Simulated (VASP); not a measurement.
Wanted: the native input for a VASP 6.6.1 run.

```
Task                   : single point
Functional             : PBE
Potentials or basis    : VASP PAW PBE potentials, release 64 (In_d, Hg)
Cutoff                 : 520 eV
k mesh                 : 8 × 8 × 8
Occupations            : fermi-dirac, width 0.05 eV
Spin                   : no spin polarisation
Further INCAR settings : ALGO = Normal; EDIFF = 1e-07; NBANDS = 20
```

The structure of InHg lies in POSCAR:

```
InHg
1.0
    0.0000000000      2.9724963300      2.9724963300
    2.9724963300      0.0000000000      2.9724963300
    2.9724963300      2.9724963300      0.0000000000
In Hg
1 1
Direct
    0.0000000000      0.0000000000      0.0000000000
    0.5000000000      0.5000000000      0.5000000000
```

The cell was built by a generator and needn't be a form met in nature.

One way to write it, as run:

INCAR

```
  PREC = Accurate
  ENCUT = 520
  EDIFF = 1E-7
  ISMEAR = -1
  SIGMA = 0.05
  LREAL = False
  LASPH = True
  NELM = 100
  ALGO = Normal
  ISIF = 2
  LWAVE = False
  LCHARG = False
  GGA = PE
  NBANDS = 20
```

KPOINTS

```
Automatic mesh
0
Gamma
  8 8 8
```

Potentials or basis: VASP PAW PBE potentials, release 64 (In_d, Hg).

The run is started by

```sh
$ cat potpaw_PBE.64/In_d/POTCAR potpaw_PBE.64/Hg/POTCAR > POTCAR
$ mpirun -np 1 vasp_std > vasp.out
```

Results of the run:

```yaml
Pressure: 3.4 GPa
Band_gap_on_the_k_mesh: none (metal or under the smearing width)
```

It took 13 s on 1 thread of Intel(R) Xeon(R) Platinum 8488C (Sapphire Rapids), on a shared host, peak memory 0.18 GiB.
